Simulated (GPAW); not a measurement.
The system is CeN.

```xyz
2
Lattice="0.0000 2.5055 2.5055 2.5055 0.0000 2.5055 2.5055 2.5055 0.0000" Properties=species:S:1:pos:R:3 pbc="T T T"
Ce    2.5055    2.5055    2.5055
N     0.0000    0.0000    0.0000
```

The cell was built by a generator and isn't the measured one.

Base run:

* Program: GPAW 26.7.0
* Functional: LDA
* Potentials or basis: the program's PAW data sets (release 1.2.1) made for this functional
* Cutoff: 600 eV
* Basis: pw
* k mesh: 7 × 7 × 7
* Occupations: gaussian, width 0.05 eV
* Spin: collinear spin, ferromagnetic start
* Starting moments: [1.0, 0.0] μB
* Hubbard terms: Ce f U = 10 eV

Its results: band gap on the k mesh none (metal or under the smearing width); pressure -14.0 GPa; net moment 0.00 μB per cell.

The run is repeated on the same cell with these changes: hubbard terms from Ce f U = 10 eV to Ce f U = 4 eV; start of the occupation matrix from atoms to random. What comes out?

Band gap on the k mesh none (metal or under the smearing width); pressure -1.6 GPa; net moment 0.72 μB per cell; site moments Ce +0.62; N -0.00 μB.

Caveats: the cutoff is short for stress and forces, so pressures can be off by a GPa or more; one-centre terms of the f shell are cut off; the magnetic or orbital state may not be the lowest; spin-orbit coupling is left out, which moves the levels of the heavy elements; the occupation matrix was held by a function in the script for the first cycles and then freed (some runs); the end state hangs on it (some runs).

Cost: of two timed runs behind this (inputs of 2 atoms), the shorter needed 18 s of wall time and the longer 16 min, on one thread of Intel Xeon 6975P-C (Granite Rapids). The hosts were shared, so the times are rough.
